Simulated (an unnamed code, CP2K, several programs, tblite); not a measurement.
Energy against volume for SrCa3Se4, ordered on the rocksalt lattice (I4/mmm) with 8 atoms a cell, at fixed shape and fractional coordinates, computed by several methods (PBE and r2SCAN, where shown, with plane waves in the unnamed code); the cell shown is that of r2SCAN. With free coordinates or axes held, a curve is too stiff, and on another method's shape its minimum isn't the method's own volume. The symmetry is I4/mmm (No. 139, tetragonal); a = 6.034 Å, c = 12.033 Å in the conventional setting, 27.38 Å³ an atom. Ca is surrounded by 6 Se at 3.01–3.02 Å; Se is surrounded by 4 Ca at 3.01–3.02 Å and 2 Sr at 3.02 Å; Ca is surrounded by 6 Se at 2.93–3.02 Å; Se is surrounded by 5 Ca at 2.93–3.02 Å and 1 Sr at 3.08 Å; Sr is surrounded by 6 Se at 3.02–3.08 Å. All values are calculated for a non-magnetic cell, which may be hypothetical. Energies count from each curve's lowest point; fits are third-order Birch-Murnaghan.

```cif
data_structure
_symmetry_space_group_name_H-M 'P 1'
_symmetry_Int_Tables_number 1
_cell_length_a 7.3759
_cell_length_b 7.3759
_cell_length_c 7.3759
_cell_angle_alpha 131.711
_cell_angle_beta 131.711
_cell_angle_gamma 70.686
_cell_volume 219.06
loop_
_atom_site_label
_atom_site_type_symbol
_atom_site_fract_x
_atom_site_fract_y
_atom_site_fract_z
_atom_site_occupancy
Ca1 Ca 0.75000 0.25000 0.50000 1
Se1 Se 0.50000 0.00000 0.50000 1
Ca2 Ca 0.00000 0.00000 0.00000 1
Se2 Se 0.75625 0.75625 0.00000 1
Ca3 Ca 0.25000 0.75000 0.50000 1
Se3 Se 0.00000 0.50000 0.50000 1
Sr1 Sr 0.50000 0.50000 0.00000 1
Se4 Se 0.24375 0.24375 0.00000 1
```

light PBE (260 eV, its own mesh), on the shape of the cell shown:

| V (Å³/atom) | E (meV/atom) |
| --- | --- |
| 25.192 | 46.76 |
| 26.287 | 24.66 |
| 27.383 | 0.00 |
| 28.478 | 11.73 |
| 29.573 | 23.16 |
| 30.669 | 36.76 |

The points scatter about a smooth fit, as a low cutoff and a light mesh can make them, so no fit is quoted.

PBE, on the shape of its own relaxed cell:
```tsv
V (Å³/atom)	E (meV/atom)
26.031	15.85
26.861	3.75
27.692	0.00
28.523	3.41
29.354	12.95
```
V₀ = 27.69 Å³ an atom and B₀ = 46 GPa.

r2SCAN, on the shape of its own relaxed cell:

| V (Å³/atom) | E (meV/atom) |
| --- | --- |
| 25.740 | 16.99 |
| 26.561 | 4.01 |
| 27.383 | 0.00 |
| 28.204 | 3.67 |
| 29.026 | 13.93 |

V₀ = 27.38 Å³ an atom and B₀ = 50 GPa.

PBE/SZV (CP2K), on the shape of the cell shown:
```
V (Å³/atom)  E (meV/atom)
     24.097        311.17
     25.740        159.76
     27.383         67.13
     29.026         17.66
     30.669          0.00
```
The lowest point is an end point, so the minimum isn't bracketed.

GFN2-xTB (tblite), on the shape of the cell shown, as a cluster of 64 atoms at the zone centre:

| V (Å³/atom) | E (meV/atom) |
| --- | --- |
| 24.097 | 136.73 |
| 25.740 | 82.88 |
| 27.383 | 53.75 |
| 29.026 | 0.00 |
| 30.669 | 2.66 |

The points scatter about a smooth fit, so no fit is quoted.

Wall-clock times, where recorded: PBE single point in the unnamed code (11 runs, 8 atoms), 0.93 to 12 s each on 2 threads; r2SCAN single point in the unnamed code (5 runs, 8 atoms), 24 to 26 s each on 2 threads. They ran on Arm Neoverse V2. The times give a sense of scale, and aren't a controlled comparison. The hosts were shared, and the unnamed code was a development build.
